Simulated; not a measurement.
# LaH3 (BiF3-type structure)

Method: PBE, scalar-relativistic; no spin polarisation; PAW, 420 eV, 10×10×10 k-mesh, Gaussian smearing of 0.05 eV. The datasets are the program's generated set soft_2.

```cif
data_structure
_symmetry_space_group_name_H-M 'P 1'
_symmetry_Int_Tables_number 1
_cell_length_a 3.9396
_cell_length_b 3.9396
_cell_length_c 3.9396
_cell_angle_alpha 60.000
_cell_angle_beta 60.000
_cell_angle_gamma 60.000
_cell_volume 43.24
loop_
_atom_site_label
_atom_site_type_symbol
_atom_site_fract_x
_atom_site_fract_y
_atom_site_fract_z
_atom_site_occupancy
La1 La 0.00000 0.00000 0.00000 1
H1 H 0.50000 0.50000 0.50000 1
H2 H 0.25000 0.25000 0.25000 1
H3 H 0.75000 0.75000 0.75000 1
```

The cell came from substitution into a structure type; no database entry of this phase was matched, which doesn't show that none exists.

Path: Γ–X–U | K–Γ–L–W–X, with Γ = (0.000, 0.000, 0.000), X = (0.500, 0.000, 0.500), U = (0.625, 0.250, 0.625), K = (0.375, 0.375, 0.750), L = (0.500, 0.500, 0.500), W = (0.500, 0.250, 0.750) in reciprocal vectors of the calculation's cell.

Problem. Is it a metal or an insulator, and if it has a gap, where are the band edges on this path?

Solution. A metal: bands cross the Fermi level.

Levels between -5 and 3 eV from the Fermi level at the path's named points:
| point | below E_F (eV) | above E_F (eV) |
| --- | --- | --- |
| Γ | -3.20 | 0.19 0.19 0.19 0.21 1.00 1.00 1.00 1.58 1.58 1.58 2.69 2.69 2.73 |
| X | -3.30 | 1.08 1.08 1.19 1.39 1.40 1.40 1.66 |
| U and K | -4.98 -3.95 | 0.82 0.96 1.11 1.39 1.40 1.44 1.52 2.69 |
| L | -4.21 -2.37 | 0.04 0.04 1.08 1.08 1.47 1.47 1.47 1.59 2.39 |
| W | -4.91 -4.60 -4.60 | 0.28 1.12 1.12 1.39 1.44 1.46 1.46 2.30 |

Formal charges La³⁺, H⁻ balance and leave closed shells on every ion, yet the run finds no gap: the anions' valence bands overlap the cations' empty bands by 0.2 eV on the mesh. Semilocal functionals make gaps too small, by up to about 1 eV in such compounds, so the real crystal may have a narrow gap or be a semimetal.

These numbers lack spin–orbit coupling.

The PBE single point behind this (4 atoms in its input) took 10 s on 2 threads of Arm Neoverse V2, with a peak memory of 0.33 GiB. Launch command: `dft run input.yaml --threads 2 --pin off --max-ram 2662MiB --backend cpu --events-out ev --progress --plain --runs-dir out`. The host was shared with other jobs. The program was a development build.
